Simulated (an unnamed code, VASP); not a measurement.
# Cs in VASP and in the unnamed code

```xyz
1
Lattice="0.0000 3.8081 3.8081 3.8081 0.0000 3.8081 3.8081 3.8081 0.0000" Properties=species:S:1:pos:R:3 pbc="T T T"
Cs    0.0000    0.0000    0.0000
```

The cell was built by a generator and needn't be a form met in nature.

Alike in both runs: task relaxation of cell and atoms; functional RPBE; k mesh 7 × 7 × 7; occupations fermi-dirac, width 0.1 eV; no spin polarisation.

|  | VASP | unnamed code |
| --- | --- | --- |
| version | VASP 6.6.1 | unnamed code |
| potentials or method | VASP PAW PBE potentials, release 64 (Cs_sv) | plane waves (420 eV) with PAW, scalar-relativistic |
| plane-wave cutoff (eV) | 600 | 420 |
| valence electrons in the cell | 9 | 9 |

|  | VASP | unnamed code | unnamed code less VASP |
| --- | --- | --- | --- |
| relaxed volume (Å³/atom) | 131.06 | 131.02 | -0.033 |
| relaxed cell length with the largest relative difference (Å) | 5.702 | 5.701 | -0.0005 |
| energy change over the relaxation (meV/atom) | -22 | -23 | -0.6 |

Caveats: the volume moved by over 15 % (VASP); the PAW data sets were made with another functional, which shifts forces and pressure a little (VASP). Spin-orbit coupling is left out, which matters for the levels of Cs.

Run times:

- unnamed code: 3.9 s of wall time on 2 threads of an Arm Neoverse V2, started by `dft run input.yaml --threads 2 --pin off --max-ram 5120MiB --backend cpu --events-out ev --progress --plain --runs-dir out`.

Each time is that of a single run on a shared host, so it is rough. The unnamed code's time covers its whole relaxation, of 5 steps. The unnamed code was a development build.
